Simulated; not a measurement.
The guess for Sb2Se5 was made by a generator: species swapped into a database cell of B5W2 (R-3m, No. 166), with Se on the B sites and Sb on the W sites. The dimensions are guesses.

```
Sb Se
1.0
     2.16585    1.25045   10.03681
    -2.16585    1.25045   10.03681
     0.00000   -2.50091   10.03681
Sb Se
2 5
Direct
  0.07500 0.07500 0.07500
  0.92500 0.92500 0.92500
  0.18600 0.18600 0.18600
  0.81400 0.81400 0.81400
  0.33300 0.33300 0.33300
  0.66700 0.66700 0.66700
  0.50000 0.50000 0.50000
```

Method: DFT PBE, scalar-relativistic, plane waves, PAW. Cutoff 420 eV, Gaussian smearing, Γ-centred meshes. Cell and atoms relax first on a coarse mesh, the cell is then made exact in the group found at 0.06 to 0.08 Å, and last on a converged mesh; the steps can't lower the symmetry of their start. No spin polarisation.

A guess keeps its type if space group and coordination stay and the shape of the cell changes little (axis ratios within about 15 %, angles within 6°); the volume may change.

Question: Does this structure survive the relaxation?

Answer: It doesn't keep its type. The symmetry stays R-3m (No. 166). The volume per atom grows by 12.0 %, from 23.3 to 26.1 Å³. The shortest distance goes from 2.50 Å (Se–Se) to 2.84 Å (Sb–Se). The ratio c/a of the conventional cell changes by a factor of 1.24. Counting neighbours within 15 % of an atom's shortest distance, the start has Sb 13, Se 3/6 and the end Sb 6, Se 3/6. In detail, at the end Sb is surrounded by 6 Se at 2.84–2.96 Å; Se on a site of symmetry 3m is surrounded by 3 Se at 2.86 Å and 3 Sb at 2.96 Å; around Se on a second site of symmetry 3m lie 3 Sb at 2.84 Å; 1 more site not described.

```
CELL_PARAMETERS angstrom
2.09471 1.20938 12.02140
-2.09471 1.20938 12.02140
0.00000 -2.41877 12.02140
ATOMIC_POSITIONS crystal
Sb 0.07688 0.07688 0.07688
Sb 0.92312 0.92312 0.92312
Se 0.20910 0.20910 0.20910
Se 0.79090 0.79090 0.79090
Se 0.36908 0.36908 0.36908
Se 0.63092 0.63092 0.63092
Se 0.50000 0.50000 0.50000
```

The last run used a 12×12×12 mesh for its 7-atom cell and Gaussian smearing of 0.10 eV. No dispersion correction is applied, so the spacing and binding between layers, chains or molecules are poorly described. Spin–orbit coupling, which can matter for Sb, is left out. Symmetry constrained the relaxation, so the result can be a saddle point. Another cell of the same search, in C2/m, lies 98 meV/atom lower, so this cell isn't the stable form at this level.

In counts of neighbours, a slash parts the counts of unlike sites.

Run times: 3 of the runs behind this (PBE cell relaxation; inputs of 7 atoms) took 29 s to 11 min of wall time each, on one thread of Intel Xeon 6975P-C (Granite Rapids). Launch command: `dft run input.yaml --threads 1 --pin off --max-ram 2560MiB --backend cpu --events-out ev --progress --plain --runs-dir out`. The hosts were shared, so the times are rough. The program was a development build.
